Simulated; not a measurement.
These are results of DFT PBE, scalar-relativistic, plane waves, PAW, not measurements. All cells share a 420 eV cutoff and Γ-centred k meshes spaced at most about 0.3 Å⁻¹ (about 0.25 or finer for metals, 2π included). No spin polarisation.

These are static total energies at zero pressure.

Two relaxed structures of Si5C2:

1.

```cif
data_structure
_symmetry_space_group_name_H-M 'R3m:H'
_symmetry_Int_Tables_number 160
_cell_length_a 3.1013
_cell_length_b 3.1013
_cell_length_c 67.4616
_cell_angle_alpha 90.000
_cell_angle_beta 90.000
_cell_angle_gamma 120.000
_cell_volume 561.93
loop_
_atom_site_label
_atom_site_type_symbol
_atom_site_symmetry_multiplicity
_atom_site_Wyckoff_symbol
_atom_site_fract_x
_atom_site_fract_y
_atom_site_fract_z
_atom_site_occupancy
Si1 Si 3 a 0.66667 0.33333 0.06030 1
Si2 Si 3 a 0.00000 0.00000 0.29402 1
Si3 Si 3 a 0.00000 0.00000 0.33224 1
Si4 Si 3 a 0.00000 0.00000 0.02293 1
Si5 Si 3 a 0.33333 0.66667 0.09776 1
Si6 Si 3 a 0.33333 0.66667 0.23117 1
Si7 Si 3 a 0.33333 0.66667 0.26688 1
Si8 Si 3 a 0.00000 0.00000 0.13518 1
Si9 Si 3 a 0.66667 0.33333 0.17262 1
Si10 Si 3 a 0.66667 0.33333 0.20797 1
C1 C 3 a 0.66667 0.33333 0.08842 1
C2 C 3 a 0.00000 0.00000 0.05114 1
C3 C 3 a 0.33333 0.66667 0.12592 1
C4 C 3 a 0.00000 0.00000 0.16345 1
```

2.

```cif
data_structure
_symmetry_space_group_name_H-M 'I4/mmm'
_symmetry_Int_Tables_number 139
_cell_length_a 6.0104
_cell_length_b 6.0104
_cell_length_c 5.4740
_cell_angle_alpha 90.000
_cell_angle_beta 90.000
_cell_angle_gamma 90.000
_cell_volume 197.75
loop_
_atom_site_label
_atom_site_type_symbol
_atom_site_symmetry_multiplicity
_atom_site_Wyckoff_symbol
_atom_site_fract_x
_atom_site_fract_y
_atom_site_fract_z
_atom_site_occupancy
Si1 Si 8 j 0.21748 0.50000 0.00000 1
Si2 Si 2 a 0.00000 0.00000 0.00000 1
C1 C 4 d 0.50000 0.00000 0.25000 1
```

Task: Which form is favoured at zero pressure, and by what margin per atom?

Result: Cell 1 is lower, by 0.30 eV/atom. Cell 1 has space group R3m (No. 160), 13.4 Å³/atom and no gap on its mesh; cell 2 has space group I4/mmm (No. 139), 14.1 Å³/atom and no gap. Counting Si atoms around C (those within 1.25 times the shortest such distance or 1.15 times the sum of covalent radii, 1.27 where that leaves under three), cell 1 and cell 2 both have C 4. Cell 1 holds Si–Si nets (shortest 2.38 Å); cell 2 holds Si–Si units of three or more atoms (shortest 2.40 Å). The denser one is the lower, and pressure would at first widen the difference. Even the lower one lies +0.21 eV/atom against the reference forms of the elements (uncorrected), so neither is stable at this level. Both come from invented guesses.

Cells relaxed within their symmetry can be saddle points.
